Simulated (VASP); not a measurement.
# BBr3: single point with PBE

BBr3:

```
B Br
1.0
     6.37862    0.00000    0.00000
     0.00000    6.37862    0.00000
     0.00000    0.00000    4.89541
B Br
2 6
Direct
  0.50000 0.50000 0.00000
  0.00000 0.00000 0.00000
  0.81124 0.31124 0.00000
  0.68876 0.81124 0.00000
  0.50000 0.50000 0.50000
  0.18876 0.68876 0.00000
  0.31124 0.18876 0.00000
  0.00000 0.00000 0.50000
```

The cell was built by a generator and needn't be a form met in nature.

| Quantity | Value |
| --- | --- |
| Program | VASP 6.6.1 |
| Task | single point |
| Functional | PBE |
| Potentials or basis | VASP PAW PBE potentials, release 64 (B, Br) |
| Cutoff | 520 eV |
| k mesh | 6 × 6 × 8 |
| Occupations | gaussian, width 0.1 eV |
| Spin | no spin polarisation |
| Dipole correction | no |
| Further INCAR settings | ALGO = Fast; EDIFF = 1e-06; NBANDS = 34 |

| Property | Result |
| --- | --- |
| Pressure | 0.0 GPa |
| Band gap on the k mesh | none (metal or under the smearing width) |

Levels at points of the mesh, in eV from the Fermi level:
| k point | band 21 | band 22 | band 23 | band 24 | band 25 | band 26 | band 27 | band 28 |
| --- | --- | --- | --- | --- | --- | --- | --- | --- |
| (0.00, 0.00, 0.00) | -1.05 | -0.96 | -0.72 | -0.72 | -0.32 | 2.31 | 2.31 | 3.09 |
| (0.50, 0.00, 0.00) | -1.07 | -1.07 | -0.98 | -0.98 | 0.21 | 0.21 | 4.47 | 4.47 |
| (0.50, 0.50, 0.00) | -1.00 | -1.00 | -0.72 | -0.72 | 0.97 | 0.97 | 2.48 | 2.48 |
| (0.00, 0.00, 0.50) | -1.16 | -1.04 | 0.16 | 0.16 | 1.17 | 1.25 | 2.06 | 2.06 |
| (0.50, 0.00, 0.50) | -0.80 | -0.80 | -0.32 | -0.32 | 1.49 | 1.49 | 1.96 | 1.96 |
| (0.50, 0.50, 0.50) | -1.15 | -1.15 | 0.04 | 0.04 | 1.87 | 1.87 | 2.32 | 2.32 |

It took 3.9 min on 1 thread of Intel(R) Xeon(R) Platinum 8559C (Emerald Rapids) (shared host), peak memory 0.43 GiB.
